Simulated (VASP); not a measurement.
# MgO: G0W0 on PBE, by tags set

MgO, Fm-3m (no. 225), 2 atoms in the cell. PBE, GW; PAW potentials Mg_GW, O_GW (PBE set).

| Tags set | Quasiparticle gap on the mesh (eV) | Gap of the starting point on the mesh (eV) | Quasiparticle gap at the zone centre (eV) | Starting gap at the zone centre (eV) | Correction of the gap between the band edges on the mesh (eV) | Time (s) |
|---|---|---|---|---|---|---|
| default | 7.51 | 4.84 | 7.51 | 4.84 | 2.66 | 12 |
| -1 | 7.51 | 4.84 | 7.51 | 4.84 | 2.66 | 12 |

Limits: the gaps are those between levels on the mesh, so a band edge that lies off it isn't seen.

## Input of the first row

INCAR.step1:
```
SYSTEM = MgO
ALGO = Normal
EDIFF = 1E-8
ENCUT = 500
GGA = PE
ISMEAR = 0
KPAR = 4
LASPH = .True.
LCHARG = .False.
LREAL = .False.
LWAVE = .True.
NELM = 150
PREC = Accurate
SIGMA = 0.05
```

INCAR.step2, as INCAR.step1 but for:
```
- ALGO = Normal
- NELM = 150
+ ALGO = Exact
+ ISTART = 1
+ LOPTICS = .True.
+ NBANDS = 120
+ NELM = 1
```

INCAR.step3:
```
SYSTEM = MgO
ALGO = EVGW0
ENCUT = 500
ENCUTGW = 200
GGA = PE
ISMEAR = 0
ISTART = 1
KPAR = 4
LASPH = .True.
LCHARG = .False.
LREAL = .False.
LWAVE = .False.
NBANDS = 120
NBANDSGW = 8
NELMGW = 1
NOMEGA = 96
PREC = Accurate
PRECFOCK = Fast
SIGMA = 0.05
```

KPOINTS:
```
k-points
0
Gamma
  4 4 4
```

POSCAR:
```
MgO
1.0
    0.0000000000      2.0970013927      2.0970013927
    2.0970013927      0.0000000000      2.0970013927
    2.0970013927      2.0970013927      0.0000000000
Mg O
1 1
Direct
    0.0000000000      0.0000000000      0.0000000000
    0.5000000000      0.5000000000      0.5000000000
```

Commands (each step's output is kept before the next begins):
```
cat potpaw_PBE.64/Mg_GW/POTCAR potpaw_PBE.64/O_GW/POTCAR > POTCAR
cp INCAR.step1 INCAR
mpirun -np 4 vasp_std > vasp.out
cp INCAR.step2 INCAR
mpirun -np 4 vasp_std > vasp.out
cp INCAR.step3 INCAR
mpirun -np 4 vasp_std > vasp.out
```

Changes of the last row against the first:
```
(step 3)
+ NCSHMEM = -1
```

VASP 6.6.1 took 12 s on 4 cores (Intel Xeon Platinum 8488C (Sapphire Rapids)), a shared host.
